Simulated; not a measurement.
ScIn3N4, ordered on the wurtzite lattice (Cm) with 8 atoms a cell: a relaxation of cell and atoms (r2SCAN). It starts from the PBE minimum.

The input:
```yaml
crystal:
  lattice:
    - [6.4769216917, -1.7836107148, -0.0502691403]
    - [6.4769216917, 1.7836107148, -0.0502691403]
    - [-2.8851223313, 0.0, 5.4462252652]
  atoms:
    - { symbol: In, position: [0.0025477654, 0.0025477654, 0.3329723618] }
    - { symbol: In, position: [0.2517427022, 0.2517427022, 0.9190373498] }
    - { symbol: "N", position: [0.8102246412, 0.8102246412, 0.1520798802] }
    - { symbol: "N", position: [0.0599911292, 0.0599911292, 0.7267642131] }
    - { symbol: In, position: [0.4991260088, 0.4991260088, 0.8334381507] }
    - { symbol: Sc, position: [0.7527991636, 0.7527991636, 0.4210321247] }
    - { symbol: "N", position: [0.306159681, 0.306159681, 0.6324495925] }
    - { symbol: "N", position: [0.5674089086, 0.5674089086, 0.2322263272] }
kpoints:
  mp_grid: { grid: [8, 8, 4] }
hamiltonian:
  xc: r2scan
scf:
  occupations: { method: fermi_dirac, width: 0.02 }
relax:
  f_tol: 0.005
  cell: {}
```

Command: `dft run input.yaml --threads 4 --pin off --max-ram 6451MiB --backend cpu --events-out ev --progress --plain --runs-dir out`. It took 89 s on 4 threads of Arm Neoverse V2, on a shared host; peak host memory 1.1 GiB.

Main lines of the log:
```
Pseudopotential: In, paw, valence charge 13, recommended cutoff 500 eV (meta_gga)
Pseudopotential: N, paw, valence charge 5, recommended cutoff 500 eV (meta_gga)
Pseudopotential: Sc, paw, valence charge 11, recommended cutoff 500 eV (meta_gga)
Functional definition: r2SCAN
Crystal: 8 atoms, lattice volume = 125.316 Å³
Basis set: ecut = 500 eV, 3177 PW (Γ)
Bands: 43, of which v1, the nominal top of the filled ones, is band 35 counted from 1 (34 counted from 0)
Symmetry: 2 space group operations
Space group: Cm (ITA 8)
k-points: 78 of 256 (time reversal used)
SCF iter   1: HF=-20519.522882 eV  Δρ=1.10e-2  dr2=1.74e-1
SCF iter   2: HF=-20519.595719 eV  Δρ=4.88e-3  dr2=1.94e-2
SCF iter   3: HF=-20519.594695 eV  Δρ=1.71e-3  dr2=2.34e-3
SCF iter   4: HF=-20519.595064 eV  Δρ=7.93e-4  dr2=8.60e-4
SCF iter   5: HF=-20519.594964 eV  Δρ=1.55e-4  dr2=2.73e-5
SCF iter   6: HF=-20519.594848 eV  Δρ=5.51e-5  dr2=3.26e-6
SCF iter   7: HF=-20519.594849 eV  Δρ=2.63e-5  dr2=9.65e-7
SCF iter   8: HF=-20519.594849 eV  Δρ=6.85e-6  dr2=7.10e-8
SCF 1 converged in 8 iterations: F = -20519.594849 eV  dr2 = 7.10e-8
relax step 1: F+E_penalty+E_count = -20519.59484898 eV  max|allowed force component| = 1.575e-1 eV/Å  Δτ_max = 0.0000 Å  P = -3.310 GPa  Ω = 125.316 Å³
SCF 2 converged in 7 iterations: F = -20519.629808 eV  dr2 = 3.59e-7
relax step 2: F+E_penalty+E_count = -20519.62980816 eV  max|allowed force component| = 3.979e-2 eV/Å  Δτ_max = 0.0126 Å  P = +0.558 GPa  Ω = 121.774 Å³
SCF 3 converged in 5 iterations: F = -20519.630635 eV  dr2 = 6.57e-7
relax step 3: F+E_penalty+E_count = -20519.63063521 eV  max|allowed force component| = 9.337e-3 eV/Å  Δτ_max = 0.0028 Å  P = -0.019 GPa  Ω = 122.267 Å³
SCF 4 converged in 5 iterations: F = -20519.630650 eV  dr2 = 1.99e-9
relax step 4: F+E_penalty+E_count = -20519.63064983 eV  max|allowed force component| = 3.687e-3 eV/Å  Δτ_max = 0.0004 Å  P = -0.004 GPa  Ω = 122.252 Å³
SCF 5 converged in 5 iterations: F = -20519.629725 eV  dr2 = 7.86e-11
relax step 5: F+E_penalty+E_count = -20519.62972452 eV  max|allowed force component| = 3.654e-3 eV/Å  Δτ_max = 0.0000 Å  P = -0.007 GPa  Ω = 122.252 Å³  (SCF on a basis re-selected at this cell)
SCF converged after 5 iterations
Free energy (F): -20519.629725 eV
Fermi energy:    9.339307 eV
--- Forces (eV/Å), atoms counted from 1 ---
  atom   1  In      0.00335      0.00000      0.00114
  atom   2  In      0.00366      0.00000      0.00218
  atom   3  N     -0.00267      0.00000    -0.00231
  atom   4  N     -0.00324      0.00000    -0.00185
  atom   5  In      0.00208      0.00000      0.00158
  atom   6  Sc      0.00202      0.00000      0.00232
  atom   7  N     -0.00254      0.00000    -0.00187
  atom   8  N     -0.00264      0.00000    -0.00117
--- Stress (GPa, compression-positive) ---
        0.003730       0.000000       0.008124
        0.000000      -0.016238       0.000000
        0.008120       0.000000      -0.008878
  P = ⅓ Tr σ = -0.0071 GPa (-0.071 kbar)
--- Relaxed structure (4 steps of the walk, 4 accepted, 1 SCFs on fresh bases) ---
  F+E_penalty+E_count = -20519.62972452 eV   max|allowed force component| = 3.654e-3 eV/Å
  cell:  # Å, volume = 122.2524 Å³
    - [6.413514, -1.771144, -0.058477]
    - [6.413514, 1.771144, -0.058477]
    - [-2.864081, 0.000000, 5.407293]
  atoms:
    - { symbol: In, position: [0.002677, 0.002677, 0.333305] }
    - { symbol: In, position: [0.251770, 0.251770, 0.919015] }
    - { symbol: N, position: [0.810120, 0.810120, 0.150325] }
    - { symbol: N, position: [0.059655, 0.059655, 0.726455] }
    - { symbol: In, position: [0.499597, 0.499597, 0.833944] }
    - { symbol: Sc, position: [0.753117, 0.753117, 0.421151] }
    - { symbol: N, position: [0.306548, 0.306548, 0.634145] }
    - { symbol: N, position: [0.566516, 0.566516, 0.231661] }
```

The walk took 4 steps, besides SCFs solved again on a fresh basis, and changed the volume by -2.4 %. The last SCF, on a fresh basis, lies 4.4 meV an atom below the first. At the end: the symmetry is Cm (No. 8, monoclinic); conventional cell a = 12.828 Å, b = 3.542 Å, c = 6.119 Å, β = 118.4°, 15.28 Å³ an atom. In is surrounded by 4 N at 2.16–2.17 Å; In is surrounded by 4 N at 2.17 Å; N is surrounded by 1 Sc at 2.11 Å and 3 In at 2.17 Å; N is surrounded by 4 In at 2.16–2.17 Å; In is surrounded by 4 N at 2.16–2.18 Å; Sc is surrounded by 4 N at 2.11 Å; N is surrounded by 2 Sc at 2.11 Å and 2 In at 2.17–2.18 Å; N is surrounded by 1 Sc at 2.11 Å and 3 In at 2.16 Å.

(Calculated; spin-unpolarised; the phase may be known or hypothetical.)
